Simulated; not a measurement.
MgF2 built on the fluorite prototype, relaxed with r2SCAN, was run in a plane-wave code under altered settings. All numbers are computed, without spin polarisation but where a row says otherwise.

```
CELL_PARAMETERS angstrom
0.00000 2.46134 2.46134
2.46134 0.00000 2.46134
2.46134 2.46134 0.00000
ATOMIC_POSITIONS crystal
Mg 0.00000 0.00000 0.00000
F 0.25000 0.25000 0.25000
F 0.75000 0.75000 0.75000
```

The base run's other keys:
```yaml
kpoints:
  mp_grid: { grid: [4, 4, 4] }
hamiltonian:
  xc: hse06
scf:
  occupations: { method: fixed }
  n_extra_bands: 4
```

It takes 11 iterations with 561 plane waves at 420 eV and 8 k points, and leaves a mean stress of +0.85 GPa. The gap over this mesh is 8.705 eV. It ran on 4 threads of Arm Neoverse N1, on a shared host.

Outcomes, with energy and stress as changes against the base:
```tsv
setting	outcome	ΔF (meV/atom)	Δ mean stress (GPa)	gap on the mesh (eV)	iterations	wall time
PBE hybrid, exx coeff 0.2, omega 0.5 1/Å	converged	–	+1.2	7.646	11	3.6 s
PBE hybrid, exx coeff 0.35, omega 0.5 1/Å	converged	–	-1.2	8.529	13	4 s
scf.exx.singularity: regularized	converged	-0.2	0.0	8.705	11	3.6 s
PBE hybrid, exx coeff 0.2, omega 0.1 1/Å	converged	–	+0.8	8.561	11	3.6 s
PBE hybrid, exx coeff 1.5, omega 0.5 1/Å	refused	–	–	–	–	0.04 s
scf.mixing.ndim: 2	converged	0.0	0.0	8.705	11	3.6 s
```
A dash marks a value that wasn't obtained or can't be compared. Stress is positive in compression. The base took 3.6 s.

- PBE hybrid, exx coeff 0.2, omega 0.5 1/Å. That is 20 % exact exchange, screened with ω = 0.5 1/Å, against HSE06's 25 % screened at 0.208 1/Å. The mean stress moves by +1.2 GPa and the gap on the mesh by -1.059 eV (to 7.646). Totals of different functionals aren't comparable.
- PBE hybrid, exx coeff 0.35, omega 0.5 1/Å. That is 35 % exact exchange, screened with ω = 0.5 1/Å, against HSE06's 25 % screened at 0.208 1/Å. The mean stress moves by -1.2 GPa and the gap on the mesh by -0.176 eV (to 8.529). Totals of different functionals aren't comparable.
- PBE hybrid, exx coeff 0.2, omega 0.1 1/Å. That is 20 % exact exchange, screened with ω = 0.1 1/Å, against HSE06's 25 % screened at 0.208 1/Å. The mean stress moves by +0.8 GPa and the gap on the mesh by -0.144 eV (to 8.561). Totals of different functionals aren't comparable. The program warns that on this mesh the truncation of the exchange isn't bounded, so part of the change can be an error of the mesh.
- PBE hybrid, exx coeff 1.5, omega 0.5 1/Å. The input is refused before any iteration. Error: invalid value for `hamiltonian.xc.exx.coeff`: must be finite and in (0, 1]; got 1.5

Within 1 meV an atom, 0.1 GPa and 0.005 eV of the base stay: scf.exx.singularity: regularized; scf.mixing.ndim: 2.

The program warns that its thresholds are loose for a hybrid's stress.

The meshes of the hybrids are coarse, so their gaps aren't converged to the digits shown.
